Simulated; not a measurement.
# MnGe: which structure wins at one pressure

Which of rocksalt, CsCl, zincblende, WC has the lowest enthalpy for MnGe at one common pressure? Methods of the runs shown: LAPW. Companion runs by PAW are cited.

Computed with an electronic-structure code (DFT, PBE, all-electron LAPW, scalar-relativistic, unless a step's input says otherwise).

**1. The starting structure**

The structure is cubic, space group Fm-3m (No. 225). Conventional cell: a = 4.034 Å, b = 4.034 Å, c = 4.034 Å, α = 90.00°, β = 90.00°, γ = 90.00°. Mn (site symmetry m-3m) has 6 Ge at 2.02 Å as nearest neighbours. Around Ge (site symmetry m-3m) lie 6 Mn at 2.02 Å.

Structure file:

```cif
data_structure
_symmetry_space_group_name_H-M 'Fm-3m'
_symmetry_Int_Tables_number 225
_cell_length_a 4.0340
_cell_length_b 4.0340
_cell_length_c 4.0340
_cell_angle_alpha 90.000
_cell_angle_beta 90.000
_cell_angle_gamma 90.000
_cell_volume 65.65
loop_
_atom_site_label
_atom_site_type_symbol
_atom_site_symmetry_multiplicity
_atom_site_Wyckoff_symbol
_atom_site_fract_x
_atom_site_fract_y
_atom_site_fract_z
_atom_site_occupancy
Mn1 Mn 4 a 0.00000 0.00000 0.00000 1
Ge1 Ge 4 b 0.50000 0.00000 0.00000 1
```

The file gives the conventional cell by its symmetry; the runs use the cell typed in the input.

Atoms are numbered in the order of the input: Mn1, Ge2.

**2. Rocksalt at the PAW cell, LAPW**

File input.yaml:

```yaml
crystal:
  lattice:
    - [0.0, 2.0169914961, 2.0169914961]
    - [2.0169914961, 0.0, 2.0169914961]
    - [2.0169914961, 2.0169914961, 0.0]
  atoms:
    - { symbol: Mn, position: [0.0, 0.0, 0.0], spin: 3.0 }
    - { symbol: Ge, position: [0.5, 0.5, 0.5] }
magnetization:
  spin_polarized: true
kpoints:
  mp_grid: { grid: [17, 17, 17] }
scf:
  occupations: { method: fermi_dirac, width: 0.05 }
hamiltonian:
  xc: pbe
  pseudopotentials: { kind: all_electron, lapw: { basis_error: 0.0005 } }
output:
  forces: true
  stress: true
  eigenvalues: true
  populations: true
```

Started as:

```bash
> dft run input.yaml --threads 2 --pin off --max-ram 7168MiB --backend cpu --events-out ev --progress --plain --runs-dir out
```

Log, shortened:

```text
Mn: projections on atomic orbitals take those of the free atom 1s2 2s2 2p6 3s2 3p6 3d5 4s2, of charge +0.00 (hamiltonian.pseudopotentials.projection_atoms)
Ge: projections on atomic orbitals take those of the free atom 1s2 2s2 2p6 3s2 3p6 3d10 4s2 4p2, of charge +0.00 (hamiltonian.pseudopotentials.projection_atoms)
LAPW: plane waves up to 11.806 Å⁻¹, error target 5.0e-4 eV per atom; small_component_spin mean_spin; Mn in spheres of 0.996 Å, 23 of its electrons in bands, Dirac shells []; Ge in spheres of 1.021 Å, 22 of its electrons in bands, Dirac shells []
[...]
Pseudopotentials: kind: all_electron
Pseudopotential: Mn, LAPW, valence charge 23, Koelling and Harmon's equation, gaussian nucleus
Pseudopotential: Ge, LAPW, valence charge 22, Koelling and Harmon's equation, gaussian nucleus
Functional definition: PBE
[...]
Crystal: 2 atoms, lattice volume = 16.411 Å³
Basis set: ecut = 531.0345637809199 eV, 459 PW (Γ), exchange–correlation at level 2
Bands: 29, of which v1, the nominal top of the filled ones, is band 23 counted from 1 (22 counted from 0)
Symmetry: 48 space group operations
Space group: Fm-3m (ITA 225), of the structure as read, at distance tolerance 2.5e-5 Å
Magnetic group: BNS 225.116 (UNI 1618), of the structure as read, at distance tolerance 2.5e-5 Å
k-points: 165 of 4913
[...]
Starting moments: Σ|m| = 3 μB on 1 of 2 sites
[...]
spin=Collinear: Kerker preconditioning applied to the charge; magnetization (m = ρ↑ − ρ↓) channel mixes plain (no charge-response kernel on spin).
[...]
the basis was enlarged: its passes take 647.6 KiB over the memory plan, 2 of 2 planned eigensolver slots
[...]
SCF iter  10: F=-88637.151455 eV  HF=-88637.151455 eV  |F-HF|=1.03e-8  |Δ(HF+E_count)|=   4.18e-9  Δρ=3.66e-6 (↑2.94e-6 ↓3.66e-6)  dr2=7.30e-9  dr2_m=4.12e-11  M=0.793 μB ∫|m|=0.841 μB  ethr=7.36e-11  ⟨swp⟩=2.1  Hψ=26404  notcnv=0
[...]
SCF converged after 10 iterations
Magnetization: 0.7935 μB (22.8967 up, 22.1033 down)
Absolute magnetization: 0.8410 μB (∫|ρ↑−ρ↓|)
Spin contamination: 0.0059 ħ² per cell (⟨S²⟩ above its minimum at these occupations)
Per-site moments (μB) at R_I (Å): [(0.7647964482819436, 0.9960672048526932), (-0.009239985886681623, 1.0209242611917917)]
Free energy (F): -88637.151455 eV
[...]
E sigma→0 (E₀):  -88637.143843 eV
Entropy (-TS):   -0.015224 eV (-7.612 meV/atom)
Fermi energy:    30.512914 eV
[...]
--- Forces (eV/Å), atoms counted from 1 ---
  atom   1  Mn     0.00000000    -0.00000000     0.00000000
  atom   2  Ge    -0.00000000     0.00000000    -0.00000000
[...]
--- Stress (GPa, compression-positive) ---
      269.665014       0.000000       0.000000
        0.000000     269.665014      -0.000000
        0.000000      -0.000000     269.665014
  P = ⅓ Tr σ = 269.6650 GPa (2696.650 kbar)
--- Band table (eV; the first three rows and the last of 330) ---
[...]
--- Löwdin populations: 2 sites ---
  site symbol       q [e]    m [muB]
     0     Mn     24.9384     0.8321
     1     Ge     31.9234    -0.0359
  spilling = 0.002425 (of n_electrons = 57.000000)
```

Run time: 66 s. Hardware: 2 threads of Intel Xeon Platinum 8259CL at 2.50GHz (Skylake/Cascade Lake), shared host; peak memory 1.2 GiB.

In short: pressure 269.67 GPa; no gap; spin moments Mn1 0.76, Ge2 -0.01 μB.

**3. CsCl at the PAW cell, LAPW**

Edit input.yaml of step 2 so:

```diff
@@ -2,5 +2,5 @@
   lattice:
-    - [0.0, 2.0169914961, 2.0169914961]
-    - [2.0169914961, 0.0, 2.0169914961]
-    - [2.0169914961, 2.0169914961, 0.0]
+    - [2.4806715346, 0.0, 0.0]
+    - [0.0, 2.4806715346, 0.0]
+    - [0.0, 0.0, 2.4806715346]
   atoms:
```

Started as:

```bash
> dft run input.yaml --threads 2 --pin off --max-ram 7168MiB --backend cpu --events-out ev --progress --plain --runs-dir out
```

Log, shortened:

```text
Mn: projections on atomic orbitals take those of the free atom 1s2 2s2 2p6 3s2 3p6 3d5 4s2, of charge +0.00 (hamiltonian.pseudopotentials.projection_atoms)
Ge: projections on atomic orbitals take those of the free atom 1s2 2s2 2p6 3s2 3p6 3d10 4s2 4p2, of charge +0.00 (hamiltonian.pseudopotentials.projection_atoms)
LAPW: plane waves up to 10.996 Å⁻¹, error target 5.0e-4 eV per atom; small_component_spin mean_spin; Mn in spheres of 1.065 Å, 21 of its electrons in bands, Dirac shells []; Ge in spheres of 1.084 Å, 22 of its electrons in bands, Dirac shells []
[...]
[... 1 set-up line as earlier in the session ...]
Pseudopotential: Mn, LAPW, valence charge 21, Koelling and Harmon's equation, gaussian nucleus
[... 2 set-up lines as earlier in the session ...]
[...]
Crystal: 2 atoms, lattice volume = 15.265 Å³
Basis set: ecut = 460.63317518465146 eV, 341 PW (Γ), exchange–correlation at level 2
[...]
WARN: the starting moments were not kept: the SCF closed with an absolute magnetisation of 1.2e-6 μB, where they sum to 3 μB in size (1 site). That is at most 0.1 of that sum. Measured as dr2_m measures the in/out step, that magnetisation stands 4.6e-13 eV from none, at or under the [...]
SCF converged after 11 iterations
Magnetization: 0.0000 μB (21.5000 up, 21.5000 down)
Absolute magnetization: 0.0000 μB (∫|ρ↑−ρ↓|)
Spin contamination: 0.0000 ħ² per cell (⟨S²⟩ above its minimum at these occupations)
Per-site moments (μB) at R_I (Å): [(1.0054555570349066e-6, 1.0645360843986194), (3.3973428514855186e-8, 1.0837884509973779)]
Free energy (F): -88638.984541 eV
[...]
E sigma→0 (E₀):  -88638.979154 eV
Entropy (-TS):   -0.010774 eV (-5.387 meV/atom)
Fermi energy:    32.819953 eV
[...]
--- Forces (eV/Å), atoms counted from 1 ---
  atom   1  Mn    -0.00000000     0.00000000     0.00000000
  atom   2  Ge    -0.00000000     0.00000000     0.00000000
[...]
--- Stress (GPa, compression-positive) ---
      270.067473      -0.000000       0.000000
       -0.000000     270.067473       0.000000
        0.000000       0.000000     270.067473
  P = ⅓ Tr σ = 270.0675 GPa (2700.675 kbar)
--- Band table (eV; the first three rows and the last of 330) ---
[...]
--- Löwdin populations: 2 sites ---
  site symbol       q [e]    m [muB]
     0     Mn     24.9689     0.0000
     1     Ge     31.8624     0.0000
  spilling = 0.002960 (of n_electrons = 57.000000)
```

It took 61 s on 2 threads of Intel Xeon Platinum 8259CL at 2.50GHz (Skylake/Cascade Lake), shared host; peak memory 1.1 GiB.

Read from it: pressure 270.07 GPa; no gap; the start moments died away.

**4. Zincblende at the PAW cell, LAPW**

File input.yaml:

```yaml
crystal:
  lattice:
    - [0.0, 2.1264164885, 2.1264164885]
    - [2.1264164885, 0.0, 2.1264164885]
    - [2.1264164885, 2.1264164885, 0.0]
  atoms:
    - { symbol: Mn, position: [0.0, 0.0, 0.0], spin: 3.0 }
    - { symbol: Ge, position: [0.25, 0.25, 0.25] }
magnetization:
  spin_polarized: true
kpoints:
  mp_grid: { grid: [15, 15, 15] }
scf:
  occupations: { method: fermi_dirac, width: 0.05 }
hamiltonian:
  xc: pbe
  pseudopotentials: { kind: all_electron, lapw: { basis_error: 0.0005 } }
output:
  forces: true
  stress: true
  eigenvalues: true
  populations: true
```

Started as:

```bash
> dft run input.yaml --threads 2 --pin off --max-ram 7168MiB --backend cpu --events-out ev --progress --plain --runs-dir out
```

Log, shortened:

```text
Mn: projections on atomic orbitals take those of the free atom 1s2 2s2 2p6 3s2 3p6 3d5 4s2, of charge +0.00 (hamiltonian.pseudopotentials.projection_atoms)
Ge: projections on atomic orbitals take those of the free atom 1s2 2s2 2p6 3s2 3p6 3d10 4s2 4p2, of charge +0.00 (hamiltonian.pseudopotentials.projection_atoms)
LAPW: plane waves up to 13.060 Å⁻¹, error target 5.0e-4 eV per atom; small_component_spin mean_spin; Mn in spheres of 0.905 Å, 23 of its electrons in bands, Dirac shells []; Ge in spheres of 0.937 Å, 22 of its electrons in bands, Dirac shells []
[...]
[... 4 set-up lines as earlier in the session ...]
[...]
Crystal: 2 atoms, lattice volume = 19.230 Å³
[...]
Absolute magnetization: 1.0917 μB (∫|ρ↑−ρ↓|)
Spin contamination: 0.0109 ħ² per cell (⟨S²⟩ above its minimum at these occupations)
Per-site moments (μB) at R_I (Å): [(0.9122398319319398, 0.9050251820005224), (0.003395236454684536, 0.9365054886256325)]
Free energy (F): -88633.342095 eV
[...]
E sigma→0 (E₀):  -88633.337432 eV
Entropy (-TS):   -0.009326 eV (-4.663 meV/atom)
Fermi energy:    24.757747 eV
[...]
--- Forces (eV/Å), atoms counted from 1 ---
  atom   1  Mn     0.00000000    -0.00000000     0.00000000
  atom   2  Ge    -0.00000000     0.00000000     0.00000000
[...]
--- Stress (GPa, compression-positive) ---
      269.703224       0.000000       0.000000
        0.000000     269.703224      -0.000000
        0.000000      -0.000000     269.703224
  P = ⅓ Tr σ = 269.7032 GPa (2697.032 kbar)
--- Band table (eV; the first three rows and the last of 240) ---
[...]
--- Löwdin populations: 2 sites ---
  site symbol       q [e]    m [muB]
     0     Mn     24.9994     1.0626
     1     Ge     31.8651    -0.0742
  spilling = 0.002376 (of n_electrons = 57.000000)
```

It took 1.7 min on 2 threads of Intel Xeon Platinum 8259CL at 2.50GHz (Skylake/Cascade Lake), shared host; peak memory 1 GiB.

Read from it: pressure 269.70 GPa; no gap; spin moments Mn1 0.91, Ge2 0.00 μB.

**5. WC at the PAW cell, LAPW**

File input.yaml:

```yaml
crystal:
  lattice:
    - [2.3468329938, 0.0, 0.0]
    - [-1.1734164969, 2.0324169911, 0.0]
    - [0.0, 0.0, 3.2862616013]
  atoms:
    - { symbol: Mn, position: [0.0, 0.0, 0.0], spin: 3.0 }
    - { symbol: Ge, position: [0.3333333333, 0.6666666667, 0.5] }
magnetization:
  spin_polarized: true
kpoints:
  mp_grid: { grid: [17, 17, 15] }
scf:
  occupations: { method: fermi_dirac, width: 0.05 }
hamiltonian:
  xc: pbe
  pseudopotentials: { kind: all_electron, lapw: { basis_error: 0.0005 } }
output:
  forces: true
  stress: true
  eigenvalues: true
  populations: true
```

Started as:

```bash
> dft run input.yaml --threads 2 --pin off --max-ram 7168MiB --backend cpu --events-out ev --progress --plain --runs-dir out
```

Log, shortened:

```text
Mn: projections on atomic orbitals take those of the free atom 1s2 2s2 2p6 3s2 3p6 3d5 4s2, of charge +0.00 (hamiltonian.pseudopotentials.projection_atoms)
Ge: projections on atomic orbitals take those of the free atom 1s2 2s2 2p6 3s2 3p6 3d10 4s2 4p2, of charge +0.00 (hamiltonian.pseudopotentials.projection_atoms)
LAPW: plane waves up to 11.105 Å⁻¹, error target 5.0e-4 eV per atom; small_component_spin mean_spin; Mn in spheres of 1.055 Å, 21 of its electrons in bands, Dirac shells []; Ge in spheres of 1.075 Å, 22 of its electrons in bands, Dirac shells []
[...]
[... 4 set-up lines as earlier in the session ...]
[...]
Crystal: 2 atoms, lattice volume = 15.675 Å³
Basis set: ecut = 469.81940755705205 eV, 341 PW (Γ), exchange–correlation at level 2
[...]
WARN: the starting moments were not kept: the SCF closed with an absolute magnetisation of 2.1e-6 μB, where they sum to 3 μB in size (1 site). That is at most 0.1 of that sum. Measured as dr2_m measures the in/out step, that magnetisation stands 1.4e-12 eV from none, at or under the [...]
SCF converged after 12 iterations
Magnetization: 0.0000 μB (21.5000 up, 21.5000 down)
Absolute magnetization: 0.0000 μB (∫|ρ↑−ρ↓|)
Spin contamination: 0.0000 ħ² per cell (⟨S²⟩ above its minimum at these occupations)
Per-site moments (μB) at R_I (Å): [(1.7548234740871749e-6, 1.054844306780498), (-1.3289311517894475e-7, 1.0748865979329683)]
Free energy (F): -88638.825617 eV
[...]
E sigma→0 (E₀):  -88638.820553 eV
Entropy (-TS):   -0.010128 eV (-5.064 meV/atom)
Fermi energy:    32.219585 eV
[...]
--- Forces (eV/Å), atoms counted from 1 ---
  atom   1  Mn     0.00000000     0.00000000     0.00000000
  atom   2  Ge     0.00000000    -0.00000000     0.00000000
[...]
--- Stress (GPa, compression-positive) ---
      269.953304       0.000000       0.000000
        0.000000     269.953304       0.000000
        0.000000       0.000000     269.971147
  P = ⅓ Tr σ = 269.9593 GPa (2699.593 kbar)
--- Band table (eV; the first three rows and the last of 528) ---
[...]
--- Löwdin populations: 2 sites ---
  site symbol       q [e]    m [muB]
     0     Mn     24.8812     0.0000
     1     Ge     31.9540    -0.0000
  spilling = 0.002892 (of n_electrons = 57.000000)
```

It took 2.3 min on 2 threads of Intel Xeon Platinum 8259CL at 2.50GHz (Skylake/Cascade Lake), shared host; peak memory 1.3 GiB.

Read from it: pressure 269.96 GPa; no gap; the start moments died away.

**6. Side by side**

Rows by PAW come from runs of the same series that aren't printed here.

Enthalpy per atom, H = F + pV at p = 270 GPa, from each method's lowest phase:

| method | start | space group, start → end | volume (Å³/atom) | pressure (GPa) | enthalpy (meV/atom) | largest moment (μB) |
| --- | --- | --- | --- | --- | --- | --- |
| LAPW, at PAW's cell | rocksalt | Fm-3m | 8.206 | 269.7 | 1882.1 | 0.76 |
| LAPW, at PAW's cell | CsCl | Pm-3m | 7.633 | 270.1 | 0.0 | 0.00 |
| LAPW, at PAW's cell | zincblende | F-43m | 9.615 | 269.7 | 6161.7 | 0.91 |
| LAPW, at PAW's cell | WC | P-6m2 | 7.837 | 270.0 | 424.3 | 0.00 |
| PAW | rocksalt | Fm-3m → Fm-3m | 8.206 | 270.0 | 1886.0 | 0.73 |
| PAW | CsCl | Pm-3m → Pm-3m | 7.633 | 270.0 | 0.0 | 0.00 |
| PAW | zincblende | F-43m → F-43m | 9.615 | 270.0 | 6180.7 | 0.86 |
| PAW | WC | P-6m2 → P-6m2 | 7.837 | 270.0 | 427.0 | 0.00 |

**7. Results**

| quantity | value |
| --- | --- |
| pressure | 270 GPa |
| lowest (LAPW) | CsCl, 424.3 meV/atom under WC |
| lowest (PAW) | CsCl, 427.0 meV/atom under WC |

**Reading.** By LAPW the order is CsCl < WC < rocksalt < zincblende. By PAW the order is CsCl < WC < rocksalt < zincblende. The methods agree on the lowest phase. Only these structures were tried, with electrons smeared by 0.05 eV and without vibrations, so the true ground state may be another. The k meshes differ between phases and weren't tested, which can move differences by some meV. The magnetic state is the one reached from the start moments in this cell; it needn't be the ground state. With one magnetic atom in the cell only ferromagnetic order fits; the real order can differ.
